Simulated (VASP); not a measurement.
# Rh (an interface model) in VASP: further runs

Runs on Rh (an interface model). Level: r2SCAN. Tasks: relaxation of cell and atoms, single point.

All numbers are computed with VASP 6.6.1; they aren't measurements. Logs are shortened: lines on timing, memory, paths and dates and some standing lists are left out, and cuts for length are marked.

### 1 The crystal as given

The cell holds a interface, 5 atoms: a = 2.690 Å, b = 2.690 Å, c = 10.983 Å, α = 90.00°, β = 90.00°, γ = 120.00°.

The cell was built by a generator and needn't be a form met in nature.

### 2 Relaxation of cell and atoms, r2SCAN

Input file INCAR:

```
PREC = Accurate ; ENCUT = 520
EDIFF = 1E-6 ; ISMEAR = 1
SIGMA = 0.1 ; LREAL = F
LASPH = T ; NELM = 120
ALGO = Normal ; ISIF = 3
LWAVE = F ; LCHARG = F
METAGGA = R2SCAN ; LMIXTAU = T
IBRION = 2 ; NSW = 90
EDIFFG = -0.01 ; LATTICE_CONSTRAINTS = .FALSE. .FALSE. .TRUE.
KPAR = 2
```

Input file KPOINTS:

```
regular mesh
0
Gamma
  20 20 7
```

Input file POSCAR:

```
Rh
1.0
    2.6901735700      0.0000000000      0.0000000000
   -1.3450867900      2.3297586800      0.0000000000
    0.0000000000      0.0000000000     10.9825836500
Rh
5
Direct
    0.0000000000      0.0000000000      0.0000000000
    0.3333330000      0.6666670000      0.2000000700
    0.6666670000      0.3333330000      0.4000001500
    0.0000000000      0.0000000000      0.6000002200
    0.3333330000      0.6666670000      0.8000002900
```

Potentials or basis: VASP PAW PBE potentials, release 64 (Rh_pv).

Command:

```console
cat potpaw_PBE.64/Rh_pv/POTCAR > POTCAR
mpirun -np 2 vasp_std > vasp.out
```

OUTCAR:

```text
PREC = Accurate
   ENCUT = 520
   EDIFF = 1E-6
   ISMEAR = 1
   LREAL = F
   LASPH = T
   NELM = 120
   ISIF = 3
   METAGGA = R2SCAN
   IBRION = 2
   NSW = 90
   EDIFFG = -0.01

 ion  position               nearest neighbor table
   1  0.000  0.000  0.000-   5 2.69   5 2.69   5 2.69   2 2.69   2 2.69   2 2.69
   2  0.333  0.667  0.200-   1 2.69   3 2.69   3 2.69   1 2.69   1 2.69   3 2.69
   3  0.667  0.333  0.400-   4 2.69   2 2.69   2 2.69   4 2.69   4 2.69   2 2.69
   4  0.000  0.000  0.600-   3 2.69   5 2.69   3 2.69   5 2.69   3 2.69   5 2.69
   5  0.333  0.667  0.800-   1 2.69   1 2.69   1 2.69   4 2.69   4 2.69   4 2.69

  LATTYP: Found a hexagonal cell.
 ALAT       =     2.6901735700
 C/A-ratio  =     4.0824814326

  Lattice vectors:

 A1 = (   2.6901735700,   0.0000000000,   0.0000000000)
 A2 = (  -1.3450867900,   2.3297586800,   0.0000000000)
 A3 = (   0.0000000000,   0.0000000000,  10.9825836500)

Analysis of symmetry for initial positions (statically):
=====================================================================
 Subroutine PRICEL returns:
 Original cell was already a primitive cell.

 Routine SETGRP: Setting up the symmetry group for a
 hexagonal supercell.

 Subroutine GETGRP returns: Found 12 space group operations
 (whereof  6 operations were pure point group operations)
 out of a pool of 24 trial point group operations.

The static configuration has the point symmetry C_3v.
 The point group associated with its full space group is D_3d.

Analysis of symmetry for dynamics (positions and initial velocities):
=====================================================================
 Subroutine PRICEL returns:
 Original cell was already a primitive cell.

 Routine SETGRP: Setting up the symmetry group for a
 hexagonal supercell.

 Subroutine GETGRP returns: Found 12 space group operations
 (whereof  6 operations were pure point group operations)
 out of a pool of 24 trial point group operations.

The dynamic configuration has the point symmetry C_3v.
 The point group associated with its full space group is D_3d.

 Subroutine INISYM returns: Found 12 space group operations
 (whereof  6 operations are pure point group operations),
 and found     1 'primitive' translations

----------------------------------------------------------------------------------------

                                     Primitive cell

  volume of cell :      68.8329

  direct lattice vectors                    reciprocal lattice vectors
     2.690173570  0.000000000  0.000000000     0.371723227  0.214614503  0.000000000
    -1.345086790  2.329758680  0.000000000     0.000000000  0.429229005  0.000000000
     0.000000000  0.000000000 10.982583650     0.000000000  0.000000000  0.091053256

  length of vectors
     2.690173570  2.690173597 10.982583650     0.429229009  0.429229005  0.091053256

  position of ions in fractional coordinates (direct lattice)
     0.000000000  0.000000000  0.000000000
     0.333333000  0.666667000  0.200000070
     0.666667000  0.333333000  0.400000150
     0.000000000  0.000000000  0.600000220
     0.333333000  0.666667000  0.800000290

  ion indices of the primitive-cell ions
   primitive index   ion index
                 1           1
                 2           2
                 3           3
                 4           4
                 5           5

----------------------------------------------------------------------------------------

 KPOINTS: regular mesh

Automatic generation of k-mesh.
 Grid dimensions read from file:
 generate k-points for:   20   20    7

 Generating k-lattice:

  Cartesian coordinates                     Fractional coordinates (reciprocal lattice)
     0.018586161  0.010730725  0.000000000     0.050000000  0.000000000  0.000000000
     0.000000000  0.021461450  0.000000000     0.000000000  0.050000000  0.000000000
     0.000000000  0.000000000  0.013007608     0.000000000  0.000000000  0.142857143

  Length of vectors
     0.021461450  0.021461450  0.013007608

  Shift w.r.t. Gamma in fractional coordinates (k-lattice)
     0.000000000  0.000000000  0.000000000

 Subroutine IBZKPT returns following result:
 ===========================================

 Found    275 irreducible k-points:

 Following reciprocal coordinates:
            Coordinates               Weight
  0.000000  0.000000  0.000000      1.000000
  0.050000  0.000000  0.000000      6.000000
  0.100000  0.000000  0.000000      6.000000
  0.150000  0.000000  0.000000      6.000000
  0.200000  0.000000  0.000000      6.000000
  0.250000  0.000000  0.000000      6.000000
[... 16 lines left out ...]
  0.200000  0.100000  0.000000     12.000000
  0.250000  0.100000  0.000000     12.000000
 [... further k-points ...]
   k-points           NKPTS =    275   k-points in BZ     NKDIM =    275   number of bands    NBANDS=     45
   number of dos      NEDOS =    301   number of ions     NIONS =      5
   total plane-waves  NPLWV =  33600
   dimension x,y,z NGX =    20 NGY =   20 NGZ =   84
   dimension x,y,z NGXF=    40 NGYF=   40 NGZF=  168
   ions per type =               5
   NGX,Y,Z   is equivalent  to a cutoff of  12.36, 12.36, 12.72 a.u.
   NGXF,Y,Z  is equivalent  to a cutoff of  24.72, 24.72, 25.43 a.u.
 SYSTEM =  unknown system
   PREC   = accura    normal or accurate (medium, high low for compatibility)
   ISTART =      0    job   : 0-new  1-cont  2-samecut
   ICHARG =      2    charge: 1-file 2-atom 10-const
   ISPIN  =      1    spin polarized calculation?
   LNONCOLLINEAR =      F non collinear calculations
   LSORBIT =      F    spin-orbit coupling
   LASPH  =      T    aspherical Exc in radial PAW
   ENCUT  =  520.0 eV  38.22 Ry    6.18 a.u.   5.00  5.00 20.42*2*pi/ulx,y,z
   NELM   =    120;   NELMIN=  2; NELMDL= -5     # of ELM steps
   EDIFF  = 0.1E-05   stopping-criterion for ELM
   LREAL  =      F    real-space projection
   EDIFFG = -.1E-01   stopping-criterion for IOM
   NSW    =     90    number of steps for IOM
   IBRION =      2    ionic relax: 0-MD 1-quasi-New 2-CG
   NFREE  =      1    steps in history (QN), initial steepest desc. (CG)
   ISIF   =      3    stress and relaxation
   ISYM   =      2    0-nonsym 1-usesym 2-fastsym
   POTIM  = 0.5000    time-step for ionic-motion
   TEBEG  =    0.0;   TEEND  =   0.0 temperature during run
   PSTRESS=    0.0 pullay stress
   NELECT =      75.0000    total number of electrons
   NUPDOWN=      -1.0000    fix difference up-down
   EMIN   =  10.00;   EMAX   =-10.00  energy-range for DOS
   EFERMI =   0.00;   METHOD = LEGACY
   ISMEAR =     1;   SIGMA  =   0.10  broadening in eV -4-tet -1-fermi 0-gaus
   EFERMI_NEDOS =   21; number of points for ismear=-14 and -15
   IALGO  =     38    algorithm
   IMIX   =      4    mixing-type and parameters
     AMIX     =   0.40;   BMIX     =  1.00
     AMIX_MAG =   1.60;   BMIX_MAG =  1.00
  volume/ion in A,a.u.               =      13.77        92.90
  Fermi-wavevector in a.u.,A,eV,Ry     =   1.684599  3.183431 38.611640  2.837875
  Thomas-Fermi vector in A             =   2.767593
   LORBIT       =      0    0 simple, 1 ext, 2 COOP (PROOUT), +10 PAW based schemes
   METAGGA = R2SCAN    functional components
   LHFCALC =     F    Hartree Fock is set to
   AEXX    =    0.0000 exact exchange contribution
   IVDW    =     0    specifies the selected vdW correction
   LEPSILON=     F    determine dielectric tensor
   LRPA    =     F    only Hartree local field effects (RPA)
 conjugate gradient relaxation of ions
 non-spin polarized calculation
 Methfessel and Paxton  Order N= 1 SIGMA  =   0.10
  energy-cutoff  :      520.00
  volume of cell :       68.83
 maximum number of plane-waves:      1882
   NGX =  9   NGY =  9   NGZ = 41

--------------------------------------- Ionic step        1  -------------------------------------------

 number of electron      75.0000002 magnetization

 Free energy of the ion-electron system (eV)
  ---------------------------------------------------
  ext. energy  EPLUGINS =         0.00000000
  ---------------------------------------------------
  free energy    TOTEN  =      -120.59376999 eV

  energy without entropy =     -120.59447772  energy(sigma->0) =     -120.59400590

------------------------ aborting loop because EDIFF is reached ----------------------------------------

  FORCE on cell =-STRESS in cart. coord.  units (eV):
  Direction    XX          YY          ZZ          XY          YZ          ZX
  --------------------------------------------------------------------------------------
  -------------------------------------------------------------------------------------
  Total        0.2802829      0.2802829      0.0834700     -0.0000000      0.0000000      0.0000000
  in kB        6.5239609      6.5239611      1.9428766     -0.0000000      0.0000000      0.0000000
  external PRESSURE =       4.9969328 kB  Pullay stress =       0.0000000 kB
[... 180 lines left out ...]
  energy  without entropy=     -120.5957728025  energy(sigma->0) =     -120.59532278

--------------------------------------- Ionic step        6  -------------------------------------------

 number of electron      75.0000001 magnetization

 Free energy of the ion-electron system (eV)
  ---------------------------------------------------
  ext. energy  EPLUGINS =         0.00000000
  ---------------------------------------------------
  free energy    TOTEN  =      -120.59513439 eV

  energy without entropy =     -120.59582165  energy(sigma->0) =     -120.59536348

 E-fermi :  11.7273     XC(G=0): -15.1905

 val. band max:       11.7217983485   @ k =   0.4000   0.2000   0.2857
 cond. band min:      11.7290318160   @ k =  -0.0500   0.3500   0.2857
 fundamental gap:      0.0072334676
 Fermi energy:        11.7273450463

 k-point     1 :       0.0000    0.0000    0.0000
  band No.  band energies     occupation
      1     -36.8011      2.00000
      2     -36.7768      2.00000
      3     -36.3565      2.00000
      4     -36.3557      2.00000
      5     -36.1772      2.00000
      6     -36.1772      2.00000
[... 1141 lines left out ...]
     44      16.9213      0.00000
     45      17.2630      0.00000

 [... further k-points ...]

------------------------ aborting loop because EDIFF is reached ----------------------------------------

  FORCE on cell =-STRESS in cart. coord.  units (eV):
  Direction    XX          YY          ZZ          XY          YZ          ZX
  --------------------------------------------------------------------------------------
  -------------------------------------------------------------------------------------
  Total        0.2118094      0.2118094     -0.0262353     -0.0000000      0.0000000      0.0000000
  in kB        4.9268181      4.9268182     -0.6102498     -0.0000000      0.0000000      0.0000000
  external PRESSURE =       3.0811288 kB  Pullay stress =       0.0000000 kB
[... 20 lines left out ...]
  FREE ENERGIE OF THE ION-ELECTRON SYSTEM (eV)
  ---------------------------------------------------
  free  energy   TOTEN  =      -120.5951343922 eV

  energy  without entropy=     -120.5958216536  energy(sigma->0) =     -120.59536348

 reached required accuracy - stopping structural energy minimisation
```

It took 82 min on 2 MPI ranks of Intel Xeon Platinum 8488C (Sapphire Rapids), shared host; peak memory 0.62 GiB.

What came out:

```
Free energy                            : -120.5951 eV
Relaxed volume                         : 13.78 Å³/atom
Relaxed cell                           : a = 2.690 Å, b = 2.690 Å, c = 10.990 Å, α = 90.00°, β = 90.00°, γ = 120.00°
Space group after relaxing (to 0.05 Å) : P-3m1 (No. 164)
Energy gained by relaxing              : 0.3 meV/atom
Ionic steps                            : 6
Pressure after relaxing                : 0.3 GPa
Largest force after relaxing           : 0.005 eV/Å
Band gap on the k mesh                 : none (metal or under the smearing width)
```

Forces in eV/Å, atoms in the order of the input:
```
Rh   0.000  0.000  0.002
Rh   0.000  0.000 -0.005
Rh   0.000  0.000  0.000
Rh   0.000  0.000  0.005
Rh   0.000  0.000 -0.002
```

Step by step:
```
step  energy change (eV)  largest force (eV/Å)  pressure (GPa)  volume (Å³)
   1              0.0000                0.1387            0.50        68.83
   2             -0.0012                0.0407            0.27        68.89
   3             -0.0012                0.0444            0.24        68.90
   4             -0.0013                0.0152            0.54        68.84
   5             -0.0013                0.0192            0.42        68.85
   6             -0.0014                0.0046            0.31        68.88
```

Final structure:
```
Rh
1.0
     2.69017    0.00000    0.00000
    -1.34509    2.32976    0.00000
     0.00000    0.00000   10.99001
Rh
5
Direct
  0.00000 0.00000 0.00081
  0.33333 0.66667 0.20047
  0.66667 0.33333 0.40000
  0.00000 0.00000 0.59953
  0.33333 0.66667 0.79919
```

Levels at points of the mesh, in eV from the Fermi level:
| k point | band 35 | band 36 | band 37 | band 38 | band 39 | band 40 |
| --- | --- | --- | --- | --- | --- | --- |
| (0.00, 0.00, 0.00) | -1.40 | -0.99 | -0.99 | -0.92 | -0.92 | -0.52 |
| (0.50, 0.00, 0.00) | 0.58 | 0.61 | 0.73 | 0.75 | 0.77 | 0.96 |

Caveat: the PAW data sets were made with another functional, which shifts forces and pressure a little.

### 3 Single point, r2SCAN

Input file INCAR:

```
PREC = Accurate ; ENCUT = 520
EDIFF = 1E-6 ; ISMEAR = 1
SIGMA = 0.1 ; LREAL = F
LASPH = T ; NELM = 60
ALGO = Normal ; ISIF = 2
LWAVE = F ; LCHARG = F
METAGGA = R2SCAN ; LMIXTAU = T
NBANDS = 46 ; KPAR = 2
```

KPOINTS is that of step 2.

Input file POSCAR:

```
Rh                                      
1.0
    2.6901735700      0.0000000000      0.0000000000
   -1.3450867900      2.3297586800      0.0000000000
    0.0000000000      0.0000000000     10.9900080253
  Rh            
     5
Direct
     1.0000000000000000    0.0000000000000000    0.0008124310274916
     0.3333330000000032    0.6666669999999968    0.2004750162070706
     0.6666669999999968    0.3333330000000032    0.4000001499999968
     0.0000000000000000    0.0000000000000000    0.5995252737929292
     0.3333330000000032    0.6666669999999968    0.7991878589725082
```

Potentials or basis: VASP PAW PBE potentials, release 64 (Rh_pv).

Command:

```console
cat potpaw_PBE.64/Rh_pv/POTCAR > POTCAR
mpirun -np 2 vasp_std > vasp.out
```

Wall time 22 min (2 MPI ranks of Intel Xeon Platinum 8488C (Sapphire Rapids), shared host); peak memory 0.62 GiB.

It converged, with:

* Free energy: -120.5952 eV
* Pressure: 0.3 GPa
* Largest force: 0.004 eV/Å
* Band gap on the k mesh: none (metal or under the smearing width)

Forces on the atoms (eV/Å):
```
Rh   0.000  0.000  0.002
Rh   0.000  0.000 -0.004
Rh   0.000  0.000  0.000
Rh   0.000  0.000  0.004
Rh   0.000  0.000 -0.002
```

Stress tensor (GPa, compression positive):
```
 0.50  0.00  0.00
 0.00  0.50  0.00
 0.00  0.00 -0.06
```

Levels at points of the mesh, in eV from the Fermi level:
```
           k point  band 34  band 35  band 36  band 37  band 38  band 39  band 40  band 41
(0.00, 0.00, 0.00)    -1.40    -1.40    -0.99    -0.99    -0.92    -0.92    -0.52    -0.48
(0.50, 0.00, 0.00)     0.51     0.58     0.61     0.73     0.75     0.77     0.96     1.51
```

Caveat: the PAW data sets were made with another functional, which shifts forces and pressure a little.
